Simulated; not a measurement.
PaTe (WC-type structure)

Level of theory: DFT, PBE, scalar-relativistic, collinear spin; plane waves to 420 eV with PAW datasets, 10×10×8 k-mesh, Gaussian smearing of 0.05 eV. The datasets are the program's generated set soft_2.

```
CELL_PARAMETERS angstrom
3.79728 0.00000 0.00000
-1.89864 3.28854 0.00000
0.00000 0.00000 4.50512
ATOMIC_POSITIONS crystal
Pa 0.00000 0.00000 0.00000
Te 0.66667 0.33333 0.50000
```

This is a trial structure: such lanthanide and actinide compounds mostly take the rock-salt structure.

Magnetic state: ferromagnetic, site spin moments Pa 0.79 μB.

The cell is relaxed to zero pressure at this level.

The cell has space group P-6m2 (read at 0.01 Å). In it the stress is 0.01, 0.01, 0.11, 0.00, 0.00, 0.00 GPa, so the shape isn't fully relaxed, and the largest force component 0.000 eV/Å. Each change below starts from this cell, without further relaxation. Stress is in GPa, positive in compression, in the order xx, yy, zz, yz, xz, xy; energies are counted from the cell above and are free energies with the smearing's entropy, which match forces and stress in a metal.

Task: What happens when atom 1 (Pa) is moved by 0.05 Å along z?

Result: The energy changes by 9.5 meV per cell, and the force on it along the shift is -0.382 eV/Å (−F/u = 7.64 eV/Å²). Stress: 0.10, 0.10, 0.27, 0.00, 0.00, 0.00.
```
atom  Fx (eV/Å)     Fy      Fz
 Pa1      0.000  0.000  -0.382
 Te2      0.000  0.000   0.382
```
In a harmonic crystal the energy would rise by −½F·u = ½ × 7.64 × 0.05² eV = 9.6 meV, which matches.

Task: What happens when atom 2 (Te) is moved by 0.02 Å along z?

Result: The energy changes by 1.5 meV per cell, and the force on it along the shift is -0.152 eV/Å (−F/u = 7.61 eV/Å²). Stress: 0.02, 0.02, 0.14, 0.00, 0.00, 0.00.
| atom | Fx (eV/Å) | Fy | Fz |
| --- | --- | --- | --- |
| Pa1 | 0.000 | 0.000 | 0.152 |
| Te2 | 0.000 | 0.000 | -0.152 |
In a harmonic crystal the energy would rise by −½F·u = ½ × 7.61 × 0.02² eV = 1.5 meV, which matches.

Task: What stress follows from an engineering strain of 1 % in yy, atoms carried along?

Result: -0.18, -1.16, -0.60, 0.00, 0.00, 0.00 GPa; the energy changes by 2.1 meV per cell.
```
atom  Fx (eV/Å)      Fy     Fz
 Pa1      0.000  -0.045  0.000
 Te2      0.000   0.045  0.000
```
The change of the stress over the strain gives a clamped-atom stiffness of about 117 GPa for this component, a secant value that lies under the elastic constant in tension and over it in compression, by several per cent for each per cent of strain.
In a harmonic crystal the energy would rise by V(½Cε² − σ₀ε), with σ₀ the stress of the unstrained cell, = 2.0 meV, which matches.

 Scalar-relativistic only: spin–orbit splittings of the heavy atoms' levels are missing. The run wasn't fully tested for a lower electronic state. Site moments are of spin, integrated over atomic spheres.

Cost: 4 timed runs behind this (inputs of 2 atoms) needed 10 to 41 s of wall time each, on 2 threads of Arm Neoverse V2. Launch command: `dft run input.yaml --threads 2 --pin off --max-ram 3072MiB --backend cpu --events-out ev --progress --plain --runs-dir out`. The hosts were shared with other jobs. The program was a development build.
